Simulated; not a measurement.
# A decomposition energy, worked out: InGaP2

These are results of DFT PBE, scalar-relativistic, plane waves, PAW, not measurements. All cells share a 420 eV cutoff and Γ-centred k meshes spaced at most about 0.3 Å⁻¹ (2π included). No spin polarisation.

Formation energies are uncorrected and refer to the elements' standard structures at the same level. The references include black phosphorus.

These are static total energies at zero pressure. The reference form of P is held partly by dispersion forces, which this level lacks.

A trial structure of InGaP2 (reached from: In and Ga ordered on zinc blende sites; relaxed: space group P-4m2 (No. 115), a = 4.042 Å, c = 5.766 Å) has a formation energy of -0.313 eV/atom. At its composition the lowest mixture among the elements and 7 reference phases computed alike (others may be missing) consists of these:

| phase | source | ΔE_f (eV/atom) |
| --- | --- | --- |
| GaP (F-43m) | Materials Project | -0.432 |
| InP (F-43m) | Materials Project | -0.245 |

Question: Write the balanced decomposition and find its energy per atom, per formula unit and per mole of formula units.

Answer: Balancing In, Ga and P gives InGaP2 → GaP + InP. The left side holds 4 atoms, and the products take 2/4 (GaP) and 2/4 (InP) of them. The mixture therefore lies at 2/4 × (-0.432) + 2/4 × (-0.245) = -0.339 eV/atom. The reaction energy is -0.339 − (-0.313) = -0.026 eV/atom. Times 4 atoms that is -0.104 eV per InGaP2, and times 96.485 it is -10 kJ per mole of InGaP2. Decomposition is downhill, so the trial structure is unstable against this mixture. A margin this small is within the errors of the functional.
